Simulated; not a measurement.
Input

```yaml
crystal:
  lattice:
    - [14.0, 0.0, 0.0]
    - [0.0, 14.4, 0.0]
    - [0.0, 0.0, 14.8]
  atoms:
    - { symbol: Ta, position: [0.5, 0.5, 0.5], spin: 1.0 }
  symmetry: { detect: false, time_reversal: true }
hamiltonian:
  xc: rpbe
  pseudopotentials:
    kind: paw
    paw:
      Ta: "pseudopotentials/Ta.paw"
basis:
  ecutwfc: 420
  fft_grid_basis: typed
kpoints:
  mp_grid: { grid: [1, 1, 1], shift: [0, 0, 0] }
magnetization:
  spin_polarized: true
scf:
  occupations: { method: fermi_dirac, width: 0.01 }
```

Output

```
Engine: dft, aarch64-unknown-linux-gnu
Pseudopotentials: kind: paw
Pseudopotential: Ta, paw, valence charge 13, recommended cutoff 420 eV (normal) 
Functional definition: RPBE
  parameter kappa = 0.804
  parameter beta = 0.06672455060314922
  exchange = rpbe_x(kappa = kappa, mu = beta*pi^2/3)
  correlation = pbe_c(beta = beta)
Crystal: 1 atoms, lattice volume = 2983.680 Å³
Basis set: ecut = 420 eV, 58327 PW (Γ)
Bands: 11, of which v1, the nominal top of the filled ones, is band 7 counted from 1 (6 counted from 0)
Symmetry: 1 space group operations
k-points: 1
Non-local potential: Ta, projectors of the file, l = 0: 3, l = 1: 2, l = 2: 2, l = 3: 1
PAW form: soft (Blöchl's): semilocal exchange-correlation on the pseudo side does not see the compensation charge
PAW frozen core: Ta, regenerated for the run's functional, and the local potential with it (the file was generated under x = pbe(κ = 0.804, μ = 0.2195149727645171), c = pbe(β = 0.06672455060314922))
PAW one-centre angular grid: Ta, 590 points (default); XC on 64 Gauss nodes
Initial density: superposition of atomic densities (neutral atoms: chi_scale 0, normalization atom)
Starting moments: Σ|m| = 1 μB on 1 of 1 site
Initial wavefunctions: pseudopotential atomic-orbital guess
Functional: x = rpbe, c = pbe(β = 0.06672455060314922)
iter 1 solved again at ethr=4.16e-6 eV; its pass at ethr=3.10e-3 eV (dr2=5.41e-4 eV) is discarded
SCF iter   1: F=—  HF=-9937.008083 eV  |F-HF|=—  |Δ(HF+E_count)|=         —  Δρ=4.69e-3 (↑4.69e-3 ↓4.59e-3)  dr2=7.39e-4  dr2_m=5.89e-1  M=3.000 μB ∫|m|=3.004 μB  β_m=0.30  ethr=4.16e-6  ⟨swp⟩=3.5  Hψ=206  notcnv=0
Mixer restart at iter 1: flushing history
spin=Collinear: Resta preconditioning applied to the charge; magnetization (m = ρ↑ − ρ↓) channel mixes plain (no charge-response kernel on spin).
SCF iter   2: F=—  HF=-9936.954235 eV  |F-HF|=—  |Δ(HF+E_count)|=   5.38e-2  Δρ=3.35e-3 (↑3.35e-3 ↓3.23e-3)  dr2=1.11e-3  dr2_m=2.96e-1  M=3.000 μB ∫|m|=3.004 μB  β_m=0.65  ethr=4.16e-6  ⟨swp⟩=3.5  Hψ=63  notcnv=0
SCF iter   3: F=—  HF=-9937.560501 eV  |F-HF|=—  |Δ(HF+E_count)|=         —  Δρ=5.70e-3 (↑5.70e-3 ↓9.56e-5)  dr2=3.20e-1  dr2_m=2.22e-1  M=3.000 μB ∫|m|=3.016 μB  β_m=1.00  ethr=4.16e-6  ⟨swp⟩=5.0  Hψ=80  notcnv=0  κ⁻¹=1.0e0(r=1)
SCF iter   4: F=—  HF=-9937.298046 eV  |F-HF|=—  |Δ(HF+E_count)|=   2.62e-1  Δρ=3.24e-4 (↑3.24e-4 ↓1.44e-4)  dr2=1.20e-3  dr2_m=1.30e-3  M=3.000 μB ∫|m|=3.025 μB  β_m=0.65  ethr=3.85e-4  ⟨swp⟩=3.0  Hψ=52  notcnv=0
SCF iter   5: F=—  HF=-9937.302717 eV  |F-HF|=—  |Δ(HF+E_count)|=   4.67e-3  Δρ=1.31e-4 (↑1.31e-4 ↓5.97e-5)  dr2=1.97e-4  dr2_m=2.14e-4  M=3.000 μB ∫|m|=3.026 μB  β_m=0.82  ethr=9.23e-6  ⟨swp⟩=3.5  Hψ=57  notcnv=0
SCF iter   6: F=—  HF=-9937.303605 eV  |F-HF|=—  |Δ(HF+E_count)|=   8.88e-4  Δρ=4.44e-5 (↑4.44e-5 ↓1.79e-5)  dr2=5.92e-5  dr2_m=2.00e-5  M=3.000 μB ∫|m|=3.027 μB  β_m=0.71  ethr=1.52e-6  ⟨swp⟩=2.0  Hψ=42  notcnv=0
SCF iter   7: F=—  HF=-9937.303708 eV  |F-HF|=—  |Δ(HF+E_count)|=   1.02e-4  Δρ=5.28e-6 (↑5.28e-6 ↓2.21e-6)  dr2=6.60e-7  dr2_m=3.09e-7  M=3.000 μB ∫|m|=3.027 μB  β_m=0.78  ethr=4.56e-7  ⟨swp⟩=2.0  Hψ=41  notcnv=0
SCF iter   8: F=—  HF=-9937.303711 eV  |F-HF|=—  |Δ(HF+E_count)|=   2.73e-6  Δρ=6.95e-7 (↑6.95e-7 ↓3.08e-7)  dr2=9.77e-9  dr2_m=5.25e-9  M=3.000 μB ∫|m|=3.027 μB  β_m=0.83  ethr=5.08e-9  ⟨swp⟩=2.0  Hψ=34  notcnv=0
SCF iter   9: F=-9937.303711 eV  HF=-9937.303711 eV  |F-HF|=5.97e-9  |Δ(HF+E_count)|=   1.07e-7  Δρ=2.78e-7 (↑2.78e-7 ↓1.42e-7)  dr2=8.39e-10  dr2_m=9.47e-10  M=3.000 μB ∫|m|=3.027 μB  ethr=7.52e-11  ⟨swp⟩=1.0  Hψ=66  notcnv=0
SCF 1 converged in 9 iterations: F = -9937.303711 eV  dr2 = 8.39e-10
iteration 9: the least curvature of the free energy that was read at this close is 0.001 (0.099 in the run's own bands): near zero (its residual is 0.004), and the free energy falls along no way that was tried (none was if the reading's last walks met no value under 0.05)
SCF converged after 9 iterations
Magnetization: 3.0000 μB (8.0000 up, 5.0000 down)
Absolute magnetization: 3.0280 μB (∫|ρ↑−ρ↓|, with the PAW one-centre terms)
Spin contamination: 0.0083 ħ² per cell (⟨S²⟩ above its minimum at these occupations)
Per-site moments (μB) at R_I (Å): [(3.000049544249718, 5.775)]
Free energy (F): -9937.303711 eV
Harris-Foulkes:  -9937.303711 eV  (|F-HF|=5.97e-9)
Internal energy: -9937.303711 eV  (E = F + TS)
E sigma→0 (E₀):  -9937.303711 eV
Fermi energy:    -3.832002 eV
--- Per-component energies (eV) ---
  E_band       = -400.567555
  E_kinetic    = 357.972101
  E_local      = -2431.409242  (includes V_loc(G=0)·N_el)
  E_nonlocal   = 14.591179
  E_hartree    = 981.065374
  E_xc         = -212.518704
  E_vxc        = -194.865699  (∫ρ·V_xc dr)
  E_paw        = -8407.357421  (= ΣΔE_a)
  E_vpaw       = -108.986714  (= ΣTr[D̂ρ^β])
  E_aug_tail   = 0.000150  (compensation charges beyond the density's cutoff)
  E_ewald      = -239.619320
  E_core_change = -0.027827  (= ΣΔE_core)
  E_smearing   = -0.000000  (= −TS)
  E_closure    = -0.000000  (closes the sum)
  Σ components = -9937.303711   (vs F -9937.303711, Δ=0.00e0)
--- Band table (eV) ---
  k-point 0 ↑: bands = ["-72.8961", "-39.5260", "-39.5260", "-39.5260", "-5.5731", "-4.2123", "-4.2123", "-4.2123", "-3.4558", "-3.4557", "-1.3848"]
  k-point 0 ↓: bands = ["-71.9392", "-38.1795", "-38.1794", "-38.1793", "-4.4060", "-2.5848", "-2.5848", "-2.0164", "-2.0162", "-2.0161", "-0.8789"]
```

Launched by

```sh
dft run input.yaml --threads 4 --pin off --max-ram 8192MiB --backend cpu --events-out ev --progress --plain --runs-dir out
```

On 4 threads of Arm Neoverse V1 (shared host) this took about 35 s of wall time and 130 s of CPU time, with 1.5 GiB at the peak.
